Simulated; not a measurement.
Computed with DFT PBE, scalar-relativistic, plane waves, PAW. All cells share a 420 eV cutoff and Γ-centred k meshes spaced at most about 0.3 Å⁻¹ (about 0.25 or finer for metals, 2π included). No spin polarisation.

All energies are static (0 K, no zero-point motion).

Two relaxed structures of Hf2TaN3:

A.

Space group P4mm (No. 99). a = 3.094 Å, b = 3.094 Å, c = 8.015 Å, α = 90.00°, β = 90.00°, γ = 90.00°
| atom | site | symmetry | x | y | z |
| --- | --- | --- | --- | --- | --- |
| Hf | 1a | 4mm | 0.0000 | 0.0000 | 0.9245 |
| Hf | 1b | 4mm | 0.5000 | 0.5000 | 0.6081 |
| Ta | 1b | 4mm | 0.5000 | 0.5000 | 0.2149 |
| N | 1a | 4mm | 0.0000 | 0.0000 | 0.6376 |
| N | 1a | 4mm | 0.0000 | 0.0000 | 0.2138 |
| N | 1b | 4mm | 0.5000 | 0.5000 | 0.9011 |

B.

Space group P6/mmm (No. 191). a = 4.631 Å, b = 4.631 Å, c = 4.191 Å, α = 90.00°, β = 90.00°, γ = 120.00°
| atom | site | symmetry | x | y | z |
| --- | --- | --- | --- | --- | --- |
| Hf | 2d | -6m2 | 0.3333 | 0.6667 | 0.5000 |
| Ta | 1a | 6/mmm | 0.0000 | 0.0000 | 0.0000 |
| N | 2c | -6m2 | 0.3333 | 0.6667 | 0.0000 |
| N | 1b | 6/mmm | 0.0000 | 0.0000 | 0.5000 |

Question: Which form is favoured at zero pressure, and by what margin per atom?

Answer: A is lower, by 1.30 eV/atom. A has space group P4mm (No. 99), 12.8 Å³/atom and no gap on its mesh; B has space group P6/mmm (No. 191), 13.0 Å³/atom and no gap. Counting N atoms around Hf and Ta (those within 1.25 times the shortest such distance or 1.15 times the sum of covalent radii, 1.27 where that leaves under three; a plus sign parts nearer from farther groups; a slash parts the counts of unlike sites), A has Hf 5/6, Ta 4+1 and B has Hf 2+3, Ta 2+6. In A, Hf on its first site is surrounded by 6 N at 2.20–2.32 Å, 4 Hf at 3.09 Å and 4 Ta at 3.19 Å; Ta has 4 N at 2.19 Å, 1 N at 2.52 Å, 4 Ta at 3.09 Å and 5 Hf at 3.15–3.19 Å; around N on its first site lie 5 Hf at 2.20–2.30 Å; 3 more sites not described. In B, Hf is surrounded by 2 N at 2.10 Å, 3 Hf at 2.67 Å, 3 N at 2.67 Å, 6 N at 3.40 Å and 6 Ta at 3.40 Å; Ta has 2 N at 2.10 Å, 6 N at 2.67 Å and 12 Hf at 3.40 Å; N on a site of symmetry -6m2 has 2 Hf at 2.10 Å; 1 more site not described. Both come from invented guesses.

Spin–orbit coupling, which can matter for Hf and Ta, is left out. Cells relaxed within their symmetry can be saddle points.
